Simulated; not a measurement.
# Relaxation: BaCoSbF

Input:

```yaml
crystal:
  lattice:
    - [4.432891, 0.034413, 0.020763]
    - [0.034413, 4.43106, -0.038453]
    - [0.045746, -0.084722, 9.843224]
  atoms:
    - { symbol: Ba, position: [0.758304, 0.76609, 0.335868] }
    - { symbol: Ba, position: [0.252356, 0.253853, 0.64298] }
    - { symbol: F, position: [0.264097, 0.749465, 0.501147] }
    - { symbol: F, position: [0.735493, 0.251368, 0.506116] }
    - { symbol: Co, position: [0.251354, 0.792976, 0.004003] }
    - { symbol: Co, position: [0.756533, 0.28, 0.001828] }
    - { symbol: Sb, position: [0.258292, 0.244096, 0.157415] }
    - { symbol: Sb, position: [0.783066, 0.769601, 0.824319] }
kpoints:
  mp_grid: { grid: [4, 4, 2], shift: [0.5, 0.5, 0.0] }
magnetization:
  spin_polarized: true
scf:
  occupations: { method: gaussian, width: 0.0266 }
  lower_state_search: "off"
hamiltonian:
  pseudopotentials: { kind: paw }
  xc: pbe
  hubbard:
    projectors: all-electron-ortho-atomic
    sites: [{ species: Co, l: d, u_eff: 6.73 }]
basis:
  ecutwfc: 420
  fft_grid_basis: typed
relax:
  max_steps: 80
  f_tol: 0.03
output:
  forces: true
  stress: true
  eigenvalues: true
  bader: false
  populations: true
  elf: true
  write_potential: true
  volumetric_format: npy
  dos:
    e_range: [-12, 8]
    de: 0.05
    projected: { site_lists: { Ba: [Ba], Co: [Co], F: [F], Sb: [Sb] } }
checkpoint:
  read: saved_state
```

Run with:

```bash
dft run input.yaml --threads 2 --pin off --max-ram 4096MiB --backend cpu --events-out ev --progress --plain --runs-dir out
```

Origin of the cell: a cell with some sites substituted, so it need not be a known compound.

The saved state is a converged single point of the same cell, with its larger moments on Co5 up, Co6 up.

Steps:

| step | ΔF (meV/atom) | max force component (eV/Å) | SCF iterations | step was |
| --- | --- | --- | --- | --- |
| 1 | 0.0 | 1.175 | 19 | accepted |
| 2 | -35.4 | 0.466 | 10 | accepted |
| 3 | -41.9 | 0.159 | 11 | accepted |
| 4 | -42.6 | 0.011 | 12 | accepted |
| 5 | -42.6 | 0.010 | 12 | accepted |

Step 1, with forces in eV/Å:

```xyz
8
Lattice="4.433 0.034 0.021 0.034 4.431 -0.038 0.046 -0.085 9.843" Properties=species:S:1:pos:R:3:forces:R:3 pbc="T T T" step=1
Ba    3.403    3.392    3.292   -0.045   -0.203    0.614
Ba    1.157    1.079    6.324   -0.002    0.089   -0.041
F     1.219    3.288    4.910   -0.125    0.059   -0.341
F     3.292    1.096    4.987    0.389    0.038   -0.455
Co    1.142    3.522    0.014    0.193   -1.035   -0.847
Co    3.363    1.267    0.023    0.098   -0.073   -0.450
Sb    1.161    1.077    1.545   -0.021    1.175    0.518
Sb    3.535    3.367    8.101   -0.487   -0.051    1.001
```

Step 2, with forces in eV/Å:

```xyz
8
Lattice="4.433 0.034 0.021 0.034 4.431 -0.038 0.046 -0.085 9.843" Properties=species:S:1:pos:R:3:forces:R:3 pbc="T T T" step=2
Ba    3.391    3.323    3.443    0.041    0.077   -0.465
Ba    1.198    1.107    6.273   -0.114    0.000    0.466
F     1.180    3.309    4.831    0.001    0.024    0.095
F     3.386    1.108    4.882    0.063    0.043    0.028
Co    1.157    3.466   -0.023    0.004   -0.264   -0.098
Co    3.371    1.246   -0.013    0.043   -0.099    0.026
Sb    1.160    1.183    1.542   -0.028    0.171    0.276
Sb    3.430    3.346    8.263   -0.011    0.049   -0.327
```

Step 3, with forces in eV/Å:

```xyz
8
Lattice="4.433 0.034 0.021 0.034 4.431 -0.038 0.046 -0.085 9.843" Properties=species:S:1:pos:R:3:forces:R:3 pbc="T T T" step=3
Ba    3.402    3.369    3.381    0.012   -0.010    0.159
Ba    1.176    1.133    6.366    0.000    0.005   -0.139
F     1.190    3.343    4.861   -0.009    0.005    0.002
F     3.396    1.158    4.896   -0.007   -0.004   -0.009
Co    1.136    3.318   -0.052   -0.017   -0.019   -0.010
Co    3.394    1.269   -0.024    0.021    0.007    0.012
Sb    1.173    1.115    1.557   -0.021    0.081   -0.104
Sb    3.406    3.383    8.212    0.021   -0.065    0.089
```

Step 5, with forces in eV/Å:

```xyz
8
Lattice="4.433 0.034 0.021 0.034 4.431 -0.038 0.046 -0.085 9.843" Properties=species:S:1:pos:R:3:forces:R:3 pbc="T T T" step=5
Ba    3.404    3.371    3.407    0.003   -0.003   -0.009
Ba    1.175    1.130    6.352    0.000    0.002    0.010
F     1.187    3.344    4.864   -0.003   -0.002    0.000
F     3.393    1.156    4.895    0.001    0.004    0.000
Co    1.130    3.335   -0.057   -0.001    0.000    0.001
Co    3.403    1.250   -0.025    0.003    0.003   -0.005
Sb    1.174    1.140    1.544   -0.001    0.004    0.010
Sb    3.406    3.361    8.217   -0.001   -0.007   -0.006
```

- Free energy lowered by: 42.6 meV/atom
- Final pressure: 0.22 GPa
- Relaxation steps listed: 5
- Site moments at the end (small spheres, which read low): Co5 +1.9, Co6 +1.9 μB
- Total moment: 4.00 μB

Caveats: no spin-orbit coupling, though heavy elements are present; the SCF threshold is looser than advised for a stress; the k mesh is coarse if the cell is a metal; the magnetic state was chosen at the start cell and may not be the lowest after relaxing.

It ran for 3.3 min on 2 threads of Intel(R) Xeon(R) Platinum 8488C (Sapphire Rapids), with other jobs on the host, peak memory 0.8 GiB, from a saved density.
